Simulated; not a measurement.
Method: DFT PBE, scalar-relativistic, plane waves, PAW. Settings: cutoff 420 eV, Γ-centred meshes spaced at most about 0.3 Å⁻¹, and about 0.25 Å⁻¹ or finer for metals (2π included), Gaussian smearing. No spin polarisation.

Energies over the elements count from the elements' standard structures at the same level (O₂ as a molecule), with no fitted energy shifts.

These are static total energies at zero pressure. The comparison covers the computed candidates alone. These runs have no spin–orbit coupling, which can matter for Ta. An odd number of electrons in the primitive cell allows no gap without spin; a larger cell or a magnetic state could open one. The cell is a metal run without spin; a magnetic state may lie lower.

A search for Ta₂NbO₂ gave 6 distinct relaxed structures. Coordination counts O atoms around Nb and Ta (those within 1.25 times the shortest such distance or 1.15 times the sum of covalent radii; the shortest distance is added where it is long for a bond). Cells relaxed within their symmetry can be saddle points.

Q: What is the best candidate for Ta₂NbO₂?

A: The one with space group P4/mmm (No. 123), reached from: a relaxed cell, shaken at random and relaxed again. It has a = 4.187 Å, c = 4.203 Å, 14.7 Å³/atom, no gap on the mesh. Ta is surrounded by 2 O at 2.10 Å, 4 Ta at 2.96 Å and 4 Nb at 2.97 Å; Nb has 4 O at 2.09 Å and 8 Ta at 2.97 Å; O is surrounded by 2 Nb at 2.09 Å and 2 Ta at 2.10 Å. Its energy over the elements is −1.35 eV/atom. Whether it is stable depends on the other phases of the system, which aren't compared here. An observed structure of this formula, if there is one, may be missing.

```cif
data_structure
_symmetry_space_group_name_H-M 'P 1'
_symmetry_Int_Tables_number 1
_cell_length_a 4.1873
_cell_length_b 4.1873
_cell_length_c 4.2029
_cell_angle_alpha 90.000
_cell_angle_beta 90.000
_cell_angle_gamma 90.000
_cell_volume 73.69
loop_
_atom_site_label
_atom_site_type_symbol
_atom_site_fract_x
_atom_site_fract_y
_atom_site_fract_z
_atom_site_occupancy
Ta1 Ta 0.50000 0.00000 0.50000 1
Ta2 Ta 0.00000 0.50000 0.50000 1
Nb1 Nb 0.50000 0.50000 0.00000 1
O1 O 0.50000 0.00000 0.00000 1
O2 O 0.00000 0.50000 0.00000 1
```

Q: How much higher is the P6/mmm structure with 14.5 Å³/atom and coordination Ta 2, Nb 6 (reached from: random cell)?

A: 0.55 eV/atom. It has no gap on its mesh.

Q: How much higher is the P4/mmm structure with 20.9 Å³/atom and coordination Ta 2, Nb 8 from 3.2 Å (reached from: random cell)?

A: 1.25 eV/atom. It has no gap on its mesh.
